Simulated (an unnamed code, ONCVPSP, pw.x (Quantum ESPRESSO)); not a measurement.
**Equation-of-state test of one ONCV potential (gold)**

- Element: Au
- Generator: ONCVPSP 4.0.1.1 (patched build)
- Type: optimised norm-conserving Vanderbilt (ONCV)
- Functional: PBEsol
- Relativity: scalar-relativistic
- Frozen core: [Kr] 4d10 4f14
- Valence charge: 19
- Reference configuration: 5s2 5p6 5d10 6s1
- Partial waves: 5s+6s: rc 1.65 bohr, ncon 4, nbas 9, qcut 7.5 1/bohr, 2 projectors; 5p: rc 1.70 bohr, ncon 5, nbas 10, qcut 9.8 1/bohr, 2 projectors, debl 3 Ha; 5d: rc 1.85 bohr, ncon 4, nbas 8, qcut 9.8 1/bohr, 2 projectors, debl 2.3 Ha
- Local potential: polynomial inside 1.10 bohr (lpopt 5, dvloc0 -1 Ha)
- Core correction: none

Crystal test: fcc Au in pw.x 7.5, no spin, 14³ k-points, Fermi–Dirac smearing 0.01 Ry, cutoffs 85/340 Ry. The reference is all-electron LAPW (unnamed code) with the same functional, mesh and smearing; V0 and B0 come from Birch–Murnaghan fits to the pressures at five volumes. Errors are pseudo minus all-electron; Δ is the rms difference of the E(V) curves that follow from these fits, minima aligned, over ±6 % about the mean V0. Mesh and smearing are coarse, so the numbers serve the comparison and aren't converged zero-temperature values; the lattice is a test structure that the element need not adopt.

All-electron: a0 = 4.083 Å (V0 = 17.02 Å³/atom), B0 = 175.2 GPa.

Q: How far does the potential miss the all-electron equation of state?

A: mean pressure error (GPa): -1.59; a0 (Å): 4.070; a0 error (%): -0.31; B0 error (%): +1.6; Δ (meV/atom): 6.1.

```tsv
V (Å³/atom)	P all-electron (GPa)	P pseudo (GPa)
16.240	9.36	7.42
16.668	3.84	2.10
17.095	-0.81	-2.37
17.522	-4.72	-6.14
17.950	-8.01	-9.29
```

Q: At the middle volume, how do free energy and pressure move when the wave cutoff is lowered (ecutrho kept at four times it)?

A:

| cutoff (Ry) | shift of F (meV/atom) | shift of P (GPa) |
| --- | --- | --- |
| 38 | +2751.7 | -72.58 |
| 51 | +598.1 | -23.98 |
| 68 | +43.9 | -3.30 |

The run at the middle volume (104 k-points, 8 iterations) took about 23 s on one core of a shared host (Intel(R) Xeon(R) Gold 6455B, 64 threads, 503 GiB, load 18).
